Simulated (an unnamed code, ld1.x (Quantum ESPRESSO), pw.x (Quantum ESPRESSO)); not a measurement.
## pw.x on fcc Si: one setting changed

Potential: ultrasoft, ld1.x (Quantum ESPRESSO) 7.5, PBEsol; core [Ne], reference 3s2 3p2; waves: 3s (bound): rcut 1.40, rcutus 1.85 bohr; 3s channel at 2.1 Ry: rcut 1.40, rcutus 1.85 bohr; 3p (bound): rcut 2.00, rcutus 2.40 bohr; 3p channel at 0.05 Ry: rcut 2.00, rcutus 2.40 bohr; 3d channel at 0.2 Ry: rcut 1.60, rcutus 1.90 bohr; local part: all-electron potential smoothed inside 1.60 bohr (lloc = -2); core correction: Bessel-smoothed model core inside 1.00 bohr; augmentation: built from norm-conserving waves at rcut, not smoothed further.

The reference run (k-mesh 15³, cutoffs 40/600 Ry, Fermi–Dirac 0.01 Ry, mixing_beta 0.4, conv_thr 1e-9, no spin) gives 0.40 GPa at 14.001 Å³/atom, where all-electron LAPW gives 0.43 GPa. This run, with its own iteration cap, changes k-mesh points per axis to 2.

```
&control
  calculation='scf', prefix='x', pseudo_dir='./', outdir='./tmp', tstress=.true., disk_io='none'
/
&system
  ibrav=0, nat=1, ntyp=1, ecutwfc=40, ecutrho=600, nbnd=9,
  occupations='smearing', smearing='fd', degauss=0.01
/
&electrons
  conv_thr=1e-09, mixing_beta=0.4, electron_maxstep=50
/
ATOMIC_SPECIES
Si 1.0 Si.UPF
CELL_PARAMETERS angstrom
  0.00000000 1.91297673 1.91297673
  1.91297673 0.00000000 1.91297673
  1.91297673 1.91297673 0.00000000
ATOMIC_POSITIONS crystal
Si 0.0000 0.0000 0.0000
K_POINTS automatic
2 2 2 0 0 0
```

```bash
pw.x < Si.scf.in > Si.scf.out
```

Task: How does the run end?

Result: It converges in 6 iterations; the free energy moves by -2.08 eV/atom and the pressure by -8.61 GPa.

```
Message from routine setup:
     using ibrav=0 with symmetry is DISCOURAGED, use correct ibrav instead
     lattice parameter (alat)  =       5.1124  a.u.
     unit-cell volume          =      94.4834 (a.u.)^3
     number of electrons       =         4.00
     number of Kohn-Sham states=            9
     kinetic-energy cutoff     =      40.0000  Ry
     charge density cutoff     =     600.0000  Ry
     scf convergence threshold =      1.0E-09
     Exchange-correlation= PBESOL
     number of k points=     3  Fermi-Dirac smearing, width (Ry)=  0.0100
     iteration #  1     ecut=    40.00 Ry     beta= 0.40
     total energy              =     -18.04870974 Ry
     estimated scf accuracy    <       0.00316401 Ry
     iteration #  2     ecut=    40.00 Ry     beta= 0.40
     total energy              =     -18.04826576 Ry
     estimated scf accuracy    <       0.00090982 Ry
     iteration #  3     ecut=    40.00 Ry     beta= 0.40
     total energy              =     -18.04832588 Ry
     estimated scf accuracy    <       0.00000263 Ry
     iteration #  4     ecut=    40.00 Ry     beta= 0.40
     total energy              =     -18.04832607 Ry
     estimated scf accuracy    <       0.00000003 Ry
     iteration #  5     ecut=    40.00 Ry     beta= 0.40
     total energy              =     -18.04832607 Ry
     estimated scf accuracy    <          1.9E-09 Ry
     iteration #  6     ecut=    40.00 Ry     beta= 0.40
     the Fermi energy is    14.1968 ev
!    total energy              =     -18.04832607 Ry
     estimated scf accuracy    <          1.6E-10 Ry
     smearing contrib. (-TS)   =      -0.00676443 Ry
     The total energy is F=E-TS. E is the sum of the following terms:
     one-electron contribution =       4.78113263 Ry
     hartree contribution      =       0.02595031 Ry
     xc contribution           =     -12.70234437 Ry
     ewald contribution        =     -10.14630021 Ry
     convergence has been achieved in   6 iterations
          total   stress  (Ry/bohr**3)                   (kbar)     P=      -82.06
     Message from routine punch:
     Nothing written, as per user request (disk_io='none')
```

The run took about 1.4 s on one core of a shared host (Neoverse-V2, 48 threads, 185 GiB, load 26).
